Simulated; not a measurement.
An input:

```yaml
crystal:
  lattice:
    - [2.9548536223, 0.0, 0.0]
    - [-1.4774268111, 2.5589783014, 0.0]
    - [0.0, 0.0, 9.4556022481]
  atoms:
    - { symbol: Ti, position: [0.0, 1.0, 0.0] }
    - { symbol: Ti, position: [0.0, 1.0, 0.5] }
    - { symbol: Ti, position: [0.3333333333, 0.6666666667, 0.25] }
    - { symbol: Ti, position: [0.6666666667, 0.3333333333, 0.75] }
hamiltonian:
  xc: revpbe
  pseudopotentials:
    kind: paw
    paw:
      Ti: "pseudopotentials/Ti.paw"
basis:
  ecutwfc: 420
  fft_grid_basis: typed
kpoints:
  mp_grid: { grid: [14, 14, 4], shift: [0, 0, 0] }
magnetization:
  spin_polarized: false
scf:
  occupations: { method: fermi_dirac, width: 0.1 }
  lower_state_search: "off"
output:
  stress: true
```

Output

```
Engine: dft, aarch64-unknown-linux-gnu
Pseudopotentials: kind: paw
Pseudopotential: Ti, paw, valence charge 12, recommended cutoff 420 eV (normal) 
Functional definition: revPBE
  parameter kappa = 1.245
  parameter beta = 0.06672455060314922
  exchange = pbe_x(kappa = kappa, mu = beta*pi^2/3)
  correlation = pbe_c(beta = beta)
Crystal: 4 atoms, lattice volume = 71.498 Å³
Basis set: ecut = 420 eV, 1375 PW (Γ)
Bands: 29, of which v1, the nominal top of the filled ones, is band 24 counted from 1 (23 counted from 0)
Symmetry: 24 space group operations
Space group: P63/mmc (ITA 194), of the structure as read, at distance tolerance 4.2e-5 Å
k-points: 72 of 784
Non-local potential: Ti, projectors of the file, l = 0: 3, l = 1: 2, l = 2: 3, l = 3: 1
PAW form: soft (Blöchl's): semilocal exchange-correlation on the pseudo side does not see the compensation charge
PAW frozen core: Ti, regenerated for the run's functional, and the local potential with it (the file was generated under x = pbe(κ = 0.804, μ = 0.2195149727645171), c = pbe(β = 0.06672455060314922))
PAW one-centre angular grid: Ti, 590 points (default); XC on 64 Gauss nodes
Initial density: superposition of atomic densities (neutral atoms: chi_scale 0, normalization atom), corrected by the library's trained network
Initial wavefunctions: pseudopotential atomic-orbital guess
Functional: x = revpbe(κ = 1.245, μ = 0.2195149727645171), c = pbe(β = 0.06672455060314922)
SCF iter   1: F=—  HF=-10011.092345 eV  |F-HF|=—  |Δ(HF+E_count)|=         —  Δρ=5.65e-3  dr2=4.40e-2  ethr=1.77e-3  ⟨swp⟩=4.3  Hψ=7957  notcnv=0
SCF iter   2: F=—  HF=-10011.089510 eV  |F-HF|=—  |Δ(HF+E_count)|=   2.84e-3  Δρ=2.56e-3  dr2=6.33e-3  ethr=9.17e-5  ⟨swp⟩=1.0  Hψ=2664  notcnv=0
SCF iter   3: F=—  HF=-10011.089633 eV  |F-HF|=—  |Δ(HF+E_count)|=   1.23e-4  Δρ=7.21e-4  dr2=3.11e-4  ethr=1.32e-5  ⟨swp⟩=2.1  Hψ=2375  notcnv=0
SCF iter   4: F=—  HF=-10011.089662 eV  |F-HF|=—  |Δ(HF+E_count)|=   2.92e-5  Δρ=1.03e-4  dr2=7.73e-6  ethr=6.47e-7  ⟨swp⟩=2.0  Hψ=2580  notcnv=0
SCF iter   5: F=—  HF=-10011.089661 eV  |F-HF|=—  |Δ(HF+E_count)|=   1.70e-6  Δρ=3.65e-5  dr2=7.57e-7  ethr=1.61e-8  ⟨swp⟩=3.0  Hψ=4210  notcnv=0
SCF iter   6: F=-10011.089660 eV  HF=-10011.089661 eV  |F-HF|=2.86e-8  |Δ(HF+E_count)|=   4.47e-8  Δρ=9.12e-6  dr2=5.96e-8  ethr=2.08e-10  ⟨swp⟩=4.0  Hψ=6686  notcnv=0
SCF 1 converged in 6 iterations: F = -10011.089660 eV  dr2 = 5.96e-8
SCF converged after 6 iterations
Free energy (F): -10011.089660 eV
Harris-Foulkes:  -10011.089661 eV  (|F-HF|=2.86e-8)
Internal energy: -10010.878880 eV  (E = F + TS)
E sigma→0 (E₀):  -10010.984270 eV
Entropy (-TS):   -0.210780 eV (-52.695 meV/atom)
Fermi energy:    12.932672 eV
--- Per-component energies (eV) ---
  E_band       = -650.447881
  E_kinetic    = 1086.957846
  E_local      = -3310.382116  (includes V_loc(G=0)·N_el)
  E_nonlocal   = 28.993711
  E_hartree    = 1355.894242
  E_xc         = -389.534792
  E_vxc        = -486.437628  (∫ρ·V_xc dr)
  E_paw        = -4201.890130  (= ΣΔE_a)
  E_vpaw       = -681.376126  (= ΣTr[D̂ρ^β])
  E_aug_tail   = 0.000491  (compensation charges beyond the density's cutoff)
  E_ewald      = -4580.766953
  E_core_change = -0.151179  (= ΣΔE_core)
  E_smearing   = -0.210780  (= −TS)
  E_closure    = -0.000000  (closes the sum)
  Σ components = -10011.089660   (vs F -10011.089660, Δ=0.00e0)
--- Stress (GPa, compression-positive) ---
        0.002999       0.000000       0.000000
        0.000000       0.002999       0.000000
        0.000000       0.000000       0.026408
  P = ⅓ Tr σ = 0.0108 GPa (0.108 kbar)
```

Cost: the revPBE equation of state behind this (4 atoms in its input) needed 2.9 s of wall time on 2 threads of Arm Neoverse V2. The host was shared, and the program was a development build.
